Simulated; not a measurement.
MgSiO3 in the cubic perovskite structure, relaxed with r2SCAN. Space group Pm-3m (No. 221), cubic; a = 3.496 Å in the conventional setting, 8.54 Å³ an atom. Mg has 12 O at 2.47 Å; Si has 6 O at 1.75 Å; O has 2 Si at 1.75 Å and 4 Mg at 2.47 Å.

The axes x, y and z are those of this cell:
```xyz
5
Lattice="3.4956 0.0000 0.0000 0.0000 3.4956 0.0000 0.0000 0.0000 3.4956" Properties=species:S:1:pos:R:3 pbc="T T T"
Mg    0.0000    0.0000    0.0000
Si    1.7478    1.7478    1.7478
O     1.7478    1.7478    0.0000
O     1.7478    0.0000    1.7478
O     0.0000    1.7478    1.7478
```

Unstrained: PBE gives an indirect gap of 2.681 eV, from R to Γ; the least direct gap is 4.127 eV at R. The r2SCAN gap is indirect, 3.546 eV (R to Γ), below the direct gap of 5.061 eV at R. The HSE06 gap is indirect, 4.352 eV (R to Γ), below the direct gap of 5.838 eV at R. Meshes: PBE 8×8×8, r2SCAN 8×8×8, HSE06 4×4×4. Strains are changes of length per length. After each strain the atoms were relaxed again with r2SCAN within the symmetry that the strain leaves, so tilts or polar shifts that break it weren't tested; points keep the names that they have in the unstrained zone. Values at 0 K without nuclear motion; spin polarisation is off, and the phase may be a hypothetical one.

(1) One strain changed the r2SCAN stress by xx +3.94, yy +3.94, zz +3.94 GPa (compression positive) and the gap by +0.054 eV (PBE), +0.057 eV (r2SCAN), +0.061 eV (HSE06). Which kind of strain was it, and roughly how large?

(2) One strain changed the r2SCAN stress by xx -5.74, yy -5.74, zz -0.03 GPa (compression positive) and the gap by -0.090 eV (PBE), -0.093 eV (r2SCAN), -0.092 eV (HSE06). Which kind of strain was it, and roughly how large?

(3) Estimate what isotropic +3.0 % on every length does to the gap.

(4) One strain changed the r2SCAN stress by xx +11.25, yy +4.87, zz +4.87 GPa (compression positive) and the gap by +0.060 eV (PBE), +0.065 eV (r2SCAN), +0.075 eV (HSE06). Which kind of strain was it, and roughly how large?

## Answers

(1) Isotropic -0.5 % on every length. The pattern of the stress gives the kind; the size needs the stiffness, so it is an estimate.

(2) Epitaxial +1.5 % in the xy plane, free normal strain -1.31 %. The pattern of the stress gives the kind; the size needs the stiffness, so it is an estimate.

(3) PBE: the gap goes from 2.681 to 2.371 eV (-0.310 eV). r2SCAN: the gap goes from 3.546 to 3.220 eV (-0.326 eV). HSE06: the gap goes from 4.352 to 4.007 eV (-0.345 eV). The r2SCAN energy rises by 50.1 meV an atom.

(4) Uniaxial -2.5 % along x, other directions held. The pattern of the stress gives the kind; the size needs the stiffness, so it is an estimate.

The meshes of the hybrids are coarse, so their gaps aren't converged to the digits shown.

Wall-clock times with 5 atoms in the input: PBE single point (5 runs), 1.4 to 2.5 s each; r2SCAN single point (5 runs), 3.5 to 7.2 s each; HSE06 single point (5 runs), 16 to 20 s each. They ran on 2 threads (processor not recorded). Launch command: `dft run input.yaml --threads 2 --pin off --max-ram 2211MiB --backend cpu --events-out ev --progress --plain --runs-dir out`. Each time covers all that its run computed. The program was a development build.
